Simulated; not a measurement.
**What a trial cell of K3Ge relaxes into**

Theory: DFT PBE, scalar-relativistic, plane waves, PAW. Cutoff 420 eV, Γ-centred k mesh, Gaussian smearing, no spin polarisation in the final step.

The start puts K3Ge on the anti-ReO3 structure type (Pm-3m, No. 221), with Ge in place of Re, K in place of O, at a guessed volume.

```
CELL_PARAMETERS angstrom
5.64912 0.00000 0.00000
0.00000 5.64912 0.00000
0.00000 0.00000 5.64912
ATOMIC_POSITIONS crystal
K 0.50000 0.00000 0.00000
K 0.00000 0.50000 0.00000
K 0.00000 0.00000 0.50000
Ge 0.00000 0.00000 0.00000
```

Cell and atoms relax at zero pressure; the relaxation can't lower the symmetry of the start. After a coarse first stage the cell is made exact in the group found at 0.06 Å.

The zero of energy is the elements' standard structures at the same level; no fitted shifts are applied.

(1) Which crystal results?

(2) What are its volume, energy, density and gap?

Results:

(1) It keeps Pm-3m (No. 221). The result has the ReO3 structure. Conventional cell: a = 6.653 Å. K has 2 Ge at 3.33 Å; around Ge lie 6 K at 3.33 Å.

```
K Ge
1.0
     6.65308    0.00000    0.00000
     0.00000    6.65308    0.00000
     0.00000    0.00000    6.65308
K Ge
3 1
Direct
  0.50000 0.00000 0.00000
  0.00000 0.50000 0.00000
  0.00000 0.00000 0.50000
  0.00000 0.00000 0.00000
```

(2) The volume per atom is 73.62 Å³. The density is 1.07 g/cm³. The energy over the elements is 0.18 eV/atom. The gap on the 8×8×8 mesh is 0 eV (a metal).

The final run used a 8×8×8 mesh on its 4-atom cell and 0.10 eV smearing. The k mesh leaves about 4 meV/atom of noise in metals. A structure relaxed within its symmetry needn't be a true minimum. The steps took roughly 70 core-seconds in all.

Cost: 3 runs of about 1.2 core-minutes in all, on Arm Neoverse V2 (shared hosts).